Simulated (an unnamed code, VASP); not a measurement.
One calculation of KCl2, two programs

```
K Cl
1.0
     5.50654    0.00000    0.00000
     0.00000    5.50654    0.00000
     0.00000    0.00000    3.79948
K Cl
1 2
Cartesian
  2.7533 2.7533 0.0000
  0.0000 0.0000 0.7850
  0.0000 0.0000 3.0145
```

Alike in both runs: task single point; functional PBE; k mesh 4 × 4 × 4; occupations gaussian, width 0.1 eV; no spin polarisation.

```csv
,VASP,unnamed code
version,VASP 6.6.1,unnamed code
potentials or method,"VASP PAW PBE potentials, release 64 (K_sv, Cl)","scalar-relativistic, plane waves, PAW"
plane-wave cutoff (eV),520,420
valence electrons in the cell,23,23
```

VASP gave:

- gap on the k mesh at the Fermi level (eV): none
- pressure (GPa): 22.4
- largest component of the traceless stress (GPa): 44.31
- rms of the force components (eV/Å): 9.375

Which values does the unnamed code return?

gap on the k mesh at the Fermi level (eV): none; pressure (GPa): 23.5; largest component of the traceless stress (GPa): 46.64; rms of the force components (eV/Å): 10.207.

Atom by atom the forces differ by 0.831 eV/Å (rms over components). A gap of «none» marks a metal or a gap that the smearing closes. With one functional, cell and mesh, what is left measures potentials, basis and numerics.

Caveats: the k mesh is coarse (spacing up to 0.41 Å⁻¹), so the values aren't converged; so large a pressure means that the cell lies far from this level's equilibrium, or that cutoff or potentials fall short (VASP); an odd number of electrons without spin polarisation forces a metal; a magnetic or distorted state may lie lower.

Cost of the runs:

|  | VASP | unnamed code |
| --- | --- | --- |
| wall time | not given | 3 s |
| run on | 1 core | 1 thread |
| processor | Intel Xeon Platinum 8375C (Ice Lake) | Intel Xeon at 2.7 GHz |
| launch command | `mpirun -np 1 vasp_std > vasp.out` | `dft run input.yaml --threads 1 --pin off --max-ram 2560MiB --backend cpu --events-out ev --progress --plain --runs-dir out` |

Each time is that of a single run on a shared host, so it is rough. A run may also have computed things that aren't shown. The unnamed code was a development build. These times show the scale of the cost.
